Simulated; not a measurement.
All numbers below come from DFT PBE, scalar-relativistic, plane waves, PAW. All cells share a 420 eV cutoff and Γ-centred k meshes spaced about 0.3 Å⁻¹ or finer (0.25 for metals, 2π included). No spin polarisation.

This relaxed Ca5SiN2 cell comes from a structure search over trial cells.

```
CELL_PARAMETERS angstrom
2.44631 -7.31731 0.00000
2.44631 7.31731 0.00000
0.00000 0.00000 4.87111
ATOMIC_POSITIONS crystal
Ca 0.00000 0.00000 0.00000
Ca 0.33054 0.66946 0.00000
Ca 0.66946 0.33054 0.00000
Ca 0.13827 0.86173 0.50000
Ca 0.86173 0.13827 0.50000
Si 0.50000 0.50000 0.50000
N 0.83502 0.16498 0.00000
N 0.16498 0.83502 0.00000
```

Problem. Is this structure dynamically stable?

Solution. As far as tested, yes. The phonons at Γ show no imaginary mode. (Phonon run: 8×8×6 k mesh, Gaussian smearing of 0.10 eV.) After random moves of the atoms it relaxes back. Other q points weren't tested. The optical modes at Γ run from 96 to 423 cm⁻¹. Around Ca on a site of symmetry mmm lie 2 N at 2.41 Å, 4 Ca at 3.17 Å and 4 Si at 3.45 Å; Ca on a site of symmetry m2m has 3 N at 2.42–2.45 Å, 8 Ca at 3.40–3.48 Å and 2 Si at 3.48 Å; Si is surrounded by 4 Ca at 3.17 Å and 8 Ca at 3.45–3.48 Å; N is surrounded by 6 Ca at 2.41–2.47 Å; 1 more site not described.

Phonons of metals hang on the k mesh and the smearing.

Wall times, where recorded: PBE cell relaxation (8 atoms), 2.9 min on one thread; PBE phonon run, 7.6 min on 3 threads. They ran on Arm Neoverse V2. Launch command of the longer: `dft run input.yaml --threads 3 --pin off --max-ram 7680MiB --backend cpu --events-out ev --progress --plain --runs-dir out`. Each time covers all that its run computed. The hosts were shared with other jobs. The program was a development build.
